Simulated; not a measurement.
# ZnSO4: a trial structure relaxed, part 2 of 3

The task: take a trial cell of ZnSO4 to zero force and stress.

DFT PBE, scalar-relativistic, plane waves, PAW.

## 4. Rough relaxation on the coarse mesh

File input.yaml:

```yaml
crystal:
  lattice:
    - [0.0, 3.3724366, 3.3724366]
    - [3.3724366, 0.0, 3.3724366]
    - [3.3724366, 3.3724366, 0.0]
  atoms:
    - { symbol: Zn, position: [0.5, 0.5, 0.5] }
    - { symbol: S, position: [0.0, 0.0, 0.0] }
    - { symbol: O, position: [0.61899999, 0.127, 0.127] }
    - { symbol: O, position: [0.127, 0.127, 0.127] }
    - { symbol: O, position: [0.127, 0.61899999, 0.127] }
    - { symbol: O, position: [0.127, 0.127, 0.61899999] }
basis:
  ecutwfc: 420
kpoints:
  mp_grid: { grid: [4, 4, 4] }
hamiltonian:
  xc: pbe
scf:
  occupations: { method: gaussian, width: 0.1 }
  lower_state_search: "off"
output:
  forces: true
  stress: true
  eigenvalues: true
relax:
  adjacent_minimum: "off"
  f_tol: 0.04
  max_steps: 70
  cell: { stress_tol: 0.4 }
```

Started as:

```bash
dft run input.yaml --threads 1 --pin off --max-ram 2560MiB --backend cpu --events-out ev --progress --plain --runs-dir out
```

Log:

```text
Warning: RAYON_NUM_THREADS=1 ignored (pool sized by the plan → 1); use --threads N
Engine: dft, aarch64-unknown-linux-gnu
Pseudopotentials: kind: paw
Pseudopotential: Zn, paw, valence charge 12, recommended cutoff 420 eV (normal), Zn.paw
Pseudopotential: S, paw, valence charge 6, recommended cutoff 420 eV (normal), S.paw
Pseudopotential: O, paw, valence charge 6, recommended cutoff 420 eV (normal), O.paw
Functional definition: PBE
  parameter kappa = 0.804
  parameter beta = 0.06672455060314922
  exchange = pbe_x(kappa = kappa, mu = beta*pi^2/3)
  correlation = pbe_c(beta = beta)
Crystal: 6 atoms, lattice volume = 76.712 Å³
Basis set: ecut = 420 eV, 1459 PW (Γ), exchange–correlation on 64×64×64 points (8 copies of the dense FFT grid, shifted against one another)
Bands: 27, of which v1, the nominal top of the filled ones, is band 21 counted from 1 (20 counted from 0)
Symmetry: 24 space group operations
Space group: F-43m (ITA 216), of the structure as read, at distance tolerance 4.2e-5 Å
k-points: 8 of 64 (time reversal used)
Non-local potential: Zn, projectors of the file, l = 0: 2, l = 1: 2, l = 2: 3, l = 3: 1
Non-local potential: S, projectors of the file, l = 0: 2, l = 1: 2, l = 2: 2
Non-local potential: O, projectors of the file, l = 0: 2, l = 1: 2, l = 2: 1
PAW form: soft (Blöchl's): semilocal exchange-correlation on the pseudo side does not see the compensation charge
PAW one-centre angular grid: Zn, 590 points (default); XC on 64 Gauss nodes
PAW one-centre angular grid: S, 110 points (default); XC on 64 Gauss nodes
PAW one-centre angular grid: O, 110 points (default); XC on 64 Gauss nodes
Initial density: superposition of atomic densities (neutral atoms: chi_scale 0, normalization atom), corrected by the library's trained network
Initial wavefunctions: pseudopotential atomic-orbital guess
Functional: x = pbe(κ = 0.804, μ = 0.2195149727645171), c = pbe(β = 0.06672455060314922)
SCF iter   1: F=—  HF=-6484.397861 eV  |F-HF|=—  |Δ(HF+E_count)|=         —  Δρ=8.44e-3  dr2=6.14e-2  ethr=1.77e-3  ⟨swp⟩=5.8  Hψ=1118  notcnv=0  defer=7
preconditioner: auto → LDOS  [insulator: Δε(μ)=0.151 eV  Ē_g=14.031 eV  σ=0.100 eV  W_gap=0.71  n_scr=14 (ndim 8)  ℏωp=27.5 eV  f_vac=0.117  D(μ)=2.19/eV (n_scr^D=14)  ε∞_Penn≈4.8  β→1.0]
SCF iter   2: F=—  HF=-6484.387138 eV  |F-HF|=—  |Δ(HF+E_count)|=   1.07e-2  Δρ=3.67e-3  dr2=6.56e-3  ethr=1.46e-4  ⟨swp⟩=2.4  Hψ=418  notcnv=0  defer=12
SCF iter   3: F=—  HF=-6484.386195 eV  |F-HF|=—  |Δ(HF+E_count)|=   9.43e-4  Δρ=1.21e-3  dr2=1.31e-3  ethr=1.56e-5  ⟨swp⟩=2.0  Hψ=376  notcnv=0  defer=12
SCF iter   4: F=—  HF=-6484.386022 eV  |F-HF|=—  |Δ(HF+E_count)|=   1.73e-4  Δρ=3.78e-4  dr2=1.04e-4  ethr=3.13e-6  ⟨swp⟩=2.9  Hψ=402  notcnv=0  defer=12
SCF iter   5: F=—  HF=-6484.386021 eV  |F-HF|=—  |Δ(HF+E_count)|=   9.54e-7  Δρ=1.10e-4  dr2=1.17e-5  ethr=2.48e-7  ⟨swp⟩=3.0  Hψ=379  notcnv=0  defer=12
SCF iter   6: F=—  HF=-6484.386066 eV  |F-HF|=—  |Δ(HF+E_count)|=   4.53e-5  Δρ=5.29e-5  dr2=1.50e-6  ethr=2.80e-8  ⟨swp⟩=2.0  Hψ=279  notcnv=0  defer=12
SCF iter   7: F=—  HF=-6484.386066 eV  |F-HF|=—  |Δ(HF+E_count)|=   2.63e-7  Δρ=1.38e-5  dr2=1.08e-7  ethr=3.58e-9  ⟨swp⟩=2.1  Hψ=322  notcnv=0  defer=12
SCF iter   8: F=-6484.386066 eV  HF=-6484.386066 eV  |F-HF|=8.92e-9  |Δ(HF+E_count)|=   8.01e-8  Δρ=2.39e-6  dr2=5.50e-9  ethr=2.38e-10  ⟨swp⟩=9.0  Hψ=968  notcnv=0
SCF 1 converged in 8 iterations: F = -6484.386066 eV  dr2 = 5.50e-9
relax step   1: F+E_penalty+E_count = -6484.38606630 eV  Δ(F+E_penalty+E_count) = +0.000e0 eV  max|allowed force component| = 3.739e-1 eV/Å  Δτ_max = 0.0000 Å  P = +8.590 GPa  Ω = 76.712 Å³  (8 SCF iters, dr2 threshold 1.00e-7 eV, accepted)
Crystal: 6 atoms, lattice volume = 88.047 Å³
Basis set: ecut = 420 eV, 1759 PW (Γ), exchange–correlation on 64×64×64 points (8 copies of the dense FFT grid, shifted against one another)
Initial density: handed on by an earlier stage of this run
Initial wavefunctions: those handed on with the density
iter 1 solved again at ethr=4.23e-4 eV; its pass at ethr=3.10e-3 eV (dr2=1.78e-1 eV) is discarded
SCF iter   1: F=—  HF=-6484.642449 eV  |F-HF|=—  |Δ(HF+E_count)|=         —  Δρ=1.92e-2  dr2=1.79e-1  ethr=4.23e-4  ⟨swp⟩=2.0  Hψ=1399  notcnv=0
preconditioner: auto → LDOS  [metal: Δε(μ)=0.147 eV  Ē_g=13.574 eV  σ=0.100 eV  W_gap=0.49  n_scr=14 (ndim 8)  ℏωp=25.6 eV  f_vac=0.156  D(μ)=3.94/eV (n_scr^D=26)  β→1.0]
SCF iter   2: F=—  HF=-6484.651651 eV  |F-HF|=—  |Δ(HF+E_count)|=   9.20e-3  Δρ=1.37e-2  dr2=1.32e-1  ethr=4.23e-4  ⟨swp⟩=2.8  Hψ=442  notcnv=0
SCF iter   3: F=—  HF=-6484.602796 eV  |F-HF|=—  |Δ(HF+E_count)|=   4.89e-2  Δρ=3.51e-3  dr2=6.61e-3  ethr=3.15e-4  ⟨swp⟩=2.0  Hψ=445  notcnv=0  defer=11
SCF iter   4: F=—  HF=-6484.599195 eV  |F-HF|=—  |Δ(HF+E_count)|=   3.60e-3  Δρ=1.19e-3  dr2=1.49e-3  ethr=1.57e-5  ⟨swp⟩=2.6  Hψ=412  notcnv=0  defer=11
SCF iter   5: F=—  HF=-6484.599138 eV  |F-HF|=—  |Δ(HF+E_count)|=   5.73e-5  Δρ=3.59e-4  dr2=1.44e-4  ethr=3.55e-6  ⟨swp⟩=2.4  Hψ=353  notcnv=0  defer=11
SCF iter   6: F=—  HF=-6484.599139 eV  |F-HF|=—  |Δ(HF+E_count)|=   1.37e-6  Δρ=5.02e-5  dr2=3.48e-6  ethr=3.42e-7  ⟨swp⟩=2.0  Hψ=278  notcnv=0  defer=11
SCF iter   7: F=-6484.599141 eV  HF=-6484.599141 eV  |F-HF|=3.13e-8  |Δ(HF+E_count)|=   1.58e-6  Δρ=9.85e-6  dr2=1.03e-7  ethr=1.43e-9  ⟨swp⟩=9.9  Hψ=1191  notcnv=0
SCF 2 converged in 7 iterations: F = -6484.599141 eV  dr2 = 1.03e-7
relax step   2: F+E_penalty+E_count = -6484.59914052 eV  Δ(F+E_penalty+E_count) = -2.131e-1 eV  max|allowed force component| = 3.605e-1 eV/Å  Δτ_max = 0.0670 Å  P = +0.264 GPa  Ω = 88.047 Å³  energy of the carried Pulay correction = -4.276e-2 eV  (7 SCF iters, dr2 threshold 6.00e-7 eV, accepted)
Crystal: 6 atoms, lattice volume = 86.257 Å³
Basis set: ecut = 420 eV, 1687 PW (Γ), exchange–correlation on 64×64×64 points (8 copies of the dense FFT grid, shifted against one another)
iter 1 solved again at ethr=1.11e-5 eV; its pass at ethr=3.10e-3 eV (dr2=4.66e-3 eV) is discarded
SCF iter   1: F=—  HF=-6484.627062 eV  |F-HF|=—  |Δ(HF+E_count)|=         —  Δρ=3.25e-3  dr2=4.58e-3  ethr=1.11e-5  ⟨swp⟩=1.2  Hψ=1204  notcnv=0
preconditioner: auto → LDOS  [metal: Δε(μ)=0.005 eV  Ē_g=13.725 eV  σ=0.100 eV  W_gap=0.03  n_scr=14 (ndim 8)  ℏωp=25.9 eV  f_vac=0.138  D(μ)=3.79/eV (n_scr^D=26)  β→1.0]
SCF iter   2: F=—  HF=-6484.627188 eV  |F-HF|=—  |Δ(HF+E_count)|=   1.26e-4  Δρ=1.97e-3  dr2=3.14e-3  ethr=1.09e-5  ⟨swp⟩=2.0  Hψ=354  notcnv=0
SCF iter   3: F=—  HF=-6484.626213 eV  |F-HF|=—  |Δ(HF+E_count)|=   9.74e-4  Δρ=4.98e-4  dr2=1.34e-4  ethr=7.47e-6  ⟨swp⟩=2.5  Hψ=424  notcnv=0
SCF iter   4: F=—  HF=-6484.626157 eV  |F-HF|=—  |Δ(HF+E_count)|=   5.64e-5  Δρ=1.79e-4  dr2=2.65e-5  ethr=3.19e-7  ⟨swp⟩=2.9  Hψ=379  notcnv=0
SCF iter   5: F=—  HF=-6484.626156 eV  |F-HF|=—  |Δ(HF+E_count)|=   7.41e-7  Δρ=5.89e-5  dr2=3.51e-6  ethr=6.31e-8  ⟨swp⟩=2.4  Hψ=362  notcnv=0
SCF iter   6: F=-6484.626157 eV  HF=-6484.626157 eV  |F-HF|=9.28e-8  |Δ(HF+E_count)|=   5.62e-7  Δρ=1.25e-5  dr2=2.23e-7  ethr=1.43e-9  ⟨swp⟩=8.4  Hψ=1038  notcnv=0
SCF 3 converged in 6 iterations: F = -6484.626157 eV  dr2 = 2.23e-7
relax step   3: F+E_penalty+E_count = -6484.62615675 eV  Δ(F+E_penalty+E_count) = -2.702e-2 eV  max|allowed force component| = 1.502e-1 eV/Å  Δτ_max = 0.0135 Å  P = +0.541 GPa  Ω = 86.257 Å³  energy of the carried Pulay correction = -3.641e-2 eV  (6 SCF iters, dr2 threshold 6.00e-7 eV, accepted)
[... 10 lines left out ...]
relax step   4: F+E_penalty+E_count = -6484.62593627 eV  Δ(F+E_penalty+E_count) = +2.205e-4 eV  max|allowed force component| = 1.073e-1 eV/Å  Δτ_max = 0.0064 Å  P = -0.905 GPa  Ω = 86.501 Å³  energy of the carried Pulay correction = -3.728e-2 eV  (6 SCF iters, dr2 threshold 6.00e-7 eV, accepted)
[... 10 lines left out ...]
relax step   5: F+E_penalty+E_count = -6484.62954172 eV  Δ(F+E_penalty+E_count) = -3.605e-3 eV  max|allowed force component| = 1.937e-3 eV/Å  Δτ_max = 0.0009 Å  P = +0.004 GPa  Ω = 85.997 Å³  energy of the carried Pulay correction = -3.547e-2 eV  (6 SCF iters, dr2 threshold 6.00e-7 eV, accepted)
[... 13 lines left out ...]
relax step   6: F+E_penalty+E_count = -6484.69567977 eV  Δ(F+E_penalty+E_count) = -6.614e-2 eV  max|allowed force component| = 4.349e-3 eV/Å  Δτ_max = 0.0000 Å  P = +1.177 GPa  Ω = 85.997 Å³  stress off target by 1.18e0 GPa  SCF on the basis re-selected at this cell (its energy is not comparable with the rows above)  (8 SCF iters)
[... 11 lines left out ...]
relax step   7: F+E_penalty+E_count = -6484.69607220 eV  Δ(F+E_penalty+E_count) = -3.924e-4 eV  max|allowed force component| = 3.755e-3 eV/Å  Δτ_max = 0.0063 Å  P = +0.234 GPa  Ω = 87.501 Å³  energy of the carried Pulay correction = -5.958e-3 eV  (6 SCF iters, dr2 threshold 6.00e-7 eV, accepted)
iter 1 solved again at ethr=1.93e-7 eV; its pass at ethr=3.10e-3 eV (dr2=8.10e-5 eV) is discarded
SCF iter   1: F=—  HF=-6484.701649 eV  |F-HF|=—  |Δ(HF+E_count)|=         —  Δρ=1.90e-4  dr2=3.18e-6  ethr=1.93e-7  ⟨swp⟩=3.5  Hψ=1683  notcnv=0
preconditioner: auto → LDOS  [metal: Δε(μ)=0.005 eV  Ē_g=13.622 eV  σ=0.100 eV  W_gap=0.03  n_scr=14 (ndim 8)  ℏωp=25.7 eV  f_vac=0.138  D(μ)=3.85/eV (n_scr^D=26)  β→1.0]
SCF iter   2: F=—  HF=-6484.702188 eV  |F-HF|=—  |Δ(HF+E_count)|=   5.39e-4  Δρ=6.43e-5  dr2=2.98e-6  ethr=7.56e-9  ⟨swp⟩=2.2  Hψ=389  notcnv=0
SCF iter   3: F=—  HF=-6484.702187 eV  |F-HF|=—  |Δ(HF+E_count)|=   1.44e-6  Δρ=2.09e-5  dr2=1.64e-7  ethr=7.08e-9  ⟨swp⟩=2.2  Hψ=352  notcnv=0
SCF iter   4: F=—  HF=-6484.702188 eV  |F-HF|=—  |Δ(HF+E_count)|=   8.07e-7  Δρ=1.23e-5  dr2=1.41e-7  ethr=3.90e-10  ⟨swp⟩=2.0  Hψ=315  notcnv=0
SCF iter   5: F=—  HF=-6484.702188 eV  |F-HF|=—  |Δ(HF+E_count)|=   6.88e-8  Δρ=5.94e-6  dr2=3.58e-8  ethr=3.36e-10  ⟨swp⟩=2.0  Hψ=282  notcnv=0
SCF iter   6: F=-6484.702188 eV  HF=-6484.702188 eV  |F-HF|=2.82e-9  |Δ(HF+E_count)|=   1.37e-8  Δρ=1.30e-6  dr2=2.44e-9  ethr=9.14e-12  ⟨swp⟩=3.2  Hψ=868  notcnv=0
SCF 8 converged in 6 iterations: F = -6484.702188 eV  dr2 = 2.44e-9
relax step   8: F+E_penalty+E_count = -6484.70218766 eV  Δ(F+E_penalty+E_count) = -6.115e-3 eV  max|allowed force component| = 4.277e-3 eV/Å  Δτ_max = 0.0000 Å  P = +0.271 GPa  Ω = 87.501 Å³  stress off target by 2.71e-1 GPa  SCF on the basis re-selected at this cell (its energy is not comparable with the rows above)  (6 SCF iters)
basis re-selected at this cell: Δ(F+E_penalty+E_count) = -6.115e-3 eV, ΔP = +0.036 GPa vs the last step (what re-selecting the basis moved, of the pressure what is left beyond the Pulay correction that the steps carried, after the strain that the cell walked since its last selection, with what the two solves' SCF thresholds leave and, on support functions, any second-order correction that the steps lacked; it is no measure of the basis error at this ecutwfc). This SCF's stress stands 2.71e-1 GPa from its target on what of the cell is left free (relax.cell.stress_tol is 4.00e-1 GPa) and its largest allowed force component is 4.28e-3 eV/Å (relax.f_tol is 4.00e-2 eV/Å): within both
SCF converged after 6 iterations
Free energy (F): -6484.702188 eV
Harris-Foulkes:  -6484.702188 eV  (|F-HF|=2.82e-9)
Internal energy: -6484.682930 eV  (E = F + TS)
E sigma→0 (E₀):  -6484.692559 eV
Entropy (-TS):   -0.019257 eV (-3.210 meV/atom)
Fermi energy:    3.210942 eV
--- Per-component energies (eV) ---
  E_band       = -176.020427
  E_kinetic    = 948.537646
  E_local      = -3911.639633  (includes V_loc(G=0)·N_el)
  E_nonlocal   = 840.734284
  E_hartree    = 1509.403645
  E_xc         = -525.433026
  E_vxc        = -510.900590  (∫ρ·V_xc dr)
  E_paw        = -3069.992036  (= ΣΔE_a)
  E_vpaw       = -561.568018  (= ΣTr[D̂ρ^β])
  E_aug_tail   = 0.009247  (compensation charges beyond the density's cutoff)
  E_ewald      = -2276.303057
  E_smearing   = -0.019257  (= −TS)
  E_closure    = 0.000000  (closes the sum)
  Σ components = -6484.702188   (vs F -6484.702188, Δ=0.00e0)
--- Forces (eV/Å), atoms counted from 1 ---
  atom   1  Zn    -0.00000000     0.00000000     0.00000000
  atom   2  S     -0.00000000    -0.00000000    -0.00000000
  atom   3  O      0.00427682    -0.00427682    -0.00427682
  atom   4  O      0.00427682     0.00427682     0.00427682
  atom   5  O     -0.00427682     0.00427682    -0.00427682
  atom   6  O     -0.00427682    -0.00427682     0.00427682
  max |Σ_I F_I| component: 1.33e-16 eV/Å
--- Stress (GPa, compression-positive) ---
        0.270619       0.000000       0.000000
        0.000000       0.270619       0.000000
        0.000000       0.000000       0.270619
  P = ⅓ Tr σ = 0.2706 GPa (2.706 kbar)
--- Band table (eV; the first three rows and the last of 8) ---
  k-point 0: bands = ["-19.8739", "-15.4474", "-15.4474", "-15.4474", "-6.3296", "-3.7471", "-3.7471", "-3.7471", "-3.7174", "-3.7174", "-2.6953", "-2.6953", "-2.6953", "0.0763", "0.0763", "1.4630", "1.4630", "1.4630", "2.3712", "3.2028", "3.2028", "3.2028", "9.2130", "9.2130", "9.2130", "11.0388", "12.3166"]
  k-point 1: bands = ["-19.8293", "-15.5854", "-15.4545", "-15.4545", "-5.8621", "-3.7253", "-3.7253", "-3.7152", "-3.6896", "-3.6896", "-2.7693", "-2.5510", "-2.5510", "0.0537", "0.0537", "0.2184", "1.3486", "1.3486", "2.8226", "2.8226", "3.1581", "3.2078", "8.4333", "9.6979", "9.6979", "11.5542", "12.1949"]
  k-point 2: bands = ["-19.7828", "-15.7212", "-15.4616", "-15.4616", "-5.3147", "-3.6912", "-3.6912", "-3.6789", "-3.6789", "-3.6720", "-2.7445", "-2.3880", "-2.3880", "-0.8856", "0.1066", "0.1066", "1.1049", "1.1049", "2.5077", "2.5077", "3.2131", "3.6725", "8.0256", "10.2569", "10.2569", "11.1857", "12.5955"]
  k-point 7: bands = ["-19.7519", "-15.7829", "-15.4795", "-15.4793", "-4.6355", "-3.8434", "-3.6887", "-3.6834", "-3.6684", "-3.6406", "-3.3475", "-2.1788", "-1.9681", "-1.0955", "0.1434", "0.2936", "0.3191", "1.2399", "2.3537", "2.5079", "2.5468", "4.0140", "9.3011", "9.6506", "9.7495", "12.0450", "12.4941"]
--- Relaxed structure (6 steps of the walk, 6 accepted, 2 SCFs on fresh bases) ---
  F+E_penalty+E_count = -6484.70218766 eV   max|allowed force component| = 4.277e-3 eV/Å   (the final SCF, on the basis selected at the relaxed cell)
  cell:  # Å, volume = 87.5014 Å³
    - [1.352848206143282e-32, 3.5236684345625164, 3.5236684345625164]
    - [3.5236684345625164, 1.6802122615502576e-32, 3.5236684345625164]
    - [3.5236684345625164, 3.5236684345625164, 3.8598784606216305e-33]
  atoms:
    - { symbol: Zn, position: [0.49999999999999994, 0.49999999999999994, 0.49999999999999994] }
    - { symbol: S, position: [3.639660461470638e-17, 3.676095911796085e-17, 3.726462563716561e-17] }
    - { symbol: O, position: [0.632948950050659, 0.12235034998311367, 0.12235034998311367] }
    - { symbol: O, position: [0.12235034998311364, 0.12235034998311364, 0.12235034998311364] }
    - { symbol: O, position: [0.12235034998311367, 0.632948950050659, 0.12235034998311367] }
    - { symbol: O, position: [0.12235034998311364, 0.12235034998311364, 0.632948950050659] }
```

Run time: 17 s. Hardware: 1 thread of Arm Neoverse V2, shared host; peak memory 0.32 GiB.

The steps of the relaxation:

| step | E - E(step 1) (eV/cell) | largest force component (eV/Å) | pressure (GPa) | volume (Å³) |
| --- | --- | --- | --- | --- |
| 1 | 0.0000 | 0.3739 | 8.59 | 76.71 |
| 2 | -0.2131 | 0.3605 | 0.26 | 88.05 |
| 3 | -0.2401 | 0.1502 | 0.54 | 86.26 |
| 4 | -0.2399 | 0.1073 | -0.91 | 86.50 |
| 5 | -0.2435 | 0.0019 | 0.00 | 86.00 |
| 6 | -0.3096 | 0.0043 | 1.18 | 86.00 |
| 7 | -0.3100 | 0.0038 | 0.23 | 87.50 |
| 8 | -0.3161 | 0.0043 | 0.27 | 87.50 |

Step 1 is the start. Steps 6, 8 each repeat the geometry before them on a plane-wave basis chosen anew, so the energy can jump there without any move.

Lengths and angles in the start's conventional setting:

|  | before | after | change |
| --- | --- | --- | --- |
| a (Å) | 6.745 | 7.047 | +4.5 % |
| b (Å) | 6.745 | 7.047 | +4.5 % |
| c (Å) | 6.745 | 7.047 | +4.5 % |
| volume (Å³/atom) | 12.79 | 14.58 | +14.1 % |
| shortest distance (Å) | 1.484 | 1.493 | +0.7 % |
| space group (0.01 Å) | F-43m | F-43m | same |


The run keeps the 24 symmetry operations of the start, so it could not have lowered the symmetry.

## 5. Spin check on a coarse mesh

File input.yaml:

```yaml
crystal:
  lattice:
    - [0.0, 3.5236684346, 3.5236684346]
    - [3.5236684346, 0.0, 3.5236684346]
    - [3.5236684346, 3.5236684346, 0.0]
  atoms:
    - { symbol: Zn, position: [0.5, 0.5, 0.5] }
    - { symbol: S, position: [0.0, 0.0, 0.0] }
    - { symbol: O, position: [0.87764965, 0.87764965, 0.3670510499], spin: 1.0 }
    - { symbol: O, position: [0.87764965, 0.3670510499, 0.87764965], spin: 1.0 }
    - { symbol: O, position: [0.3670510499, 0.87764965, 0.87764965], spin: 1.0 }
    - { symbol: O, position: [0.87764965, 0.87764965, 0.87764965], spin: 1.0 }
basis:
  ecutwfc: 420
kpoints:
  mp_grid: { grid: [4, 4, 4] }
hamiltonian:
  xc: pbe
scf:
  occupations: { method: gaussian, width: 0.1 }
  lower_state_search: "off"
output:
  forces: true
  stress: true
  eigenvalues: true
  populations: true
magnetization:
  spin_polarized: true
```

Started as:

```bash
dft run input.yaml --threads 1 --pin off --max-ram 2560MiB --backend cpu --events-out ev --progress --plain --runs-dir out
```

Log (excerpt; [...] marks lines left out):

```text
[...]
SCF converged after 20 iterations
Magnetization: 0.0000 μB (21.0000 up, 21.0000 down)
Absolute magnetization: 0.0000 μB (∫|ρ↑−ρ↓|, with the PAW one-centre terms)
Spin contamination: 0.0000 ħ² per cell (⟨S²⟩ above its minimum at these occupations)
[...]
        0.000000       0.270517       0.000000
       -0.000000       0.000000       0.270517
  P = ⅓ Tr σ = 0.2705 GPa (2.705 kbar)
--- Band table (eV; the first three rows and the last of 16) ---
[...]
--- Löwdin populations: 6 sites ---
  site symbol       q [e]    m [muB]
     0     Zn     10.6672     0.0000
     1      S      3.5830    -0.0000
     2      O      6.7667     0.0000
     3      O      6.7667     0.0000
     4      O      6.7667     0.0000
     5      O      6.7667     0.0000
  spilling = 0.016258 (of n_electrons = 42.000000)
```

Run time: 9.4 s. Hardware: 1 thread of Arm Neoverse V2, shared host; peak memory 0.33 GiB.

Per atom:

```csv
atom,Löwdin electrons
Zn1,10.67
S2,3.58
O3,6.77
O4,6.77
O5,6.77
O6,6.77
```

The Löwdin counts miss 0.68 of the 42 electrons, which the atomic orbitals do not span, so they are no charges.

The same cell is solved with trial moments on O. The largest site moment that stays is 0.00 μB and the cell's total 0.00 μB. The workflow keeps spin only above 0.25 μB on a site, so the next run goes without spin.

(Continued in part 3 of 3.)
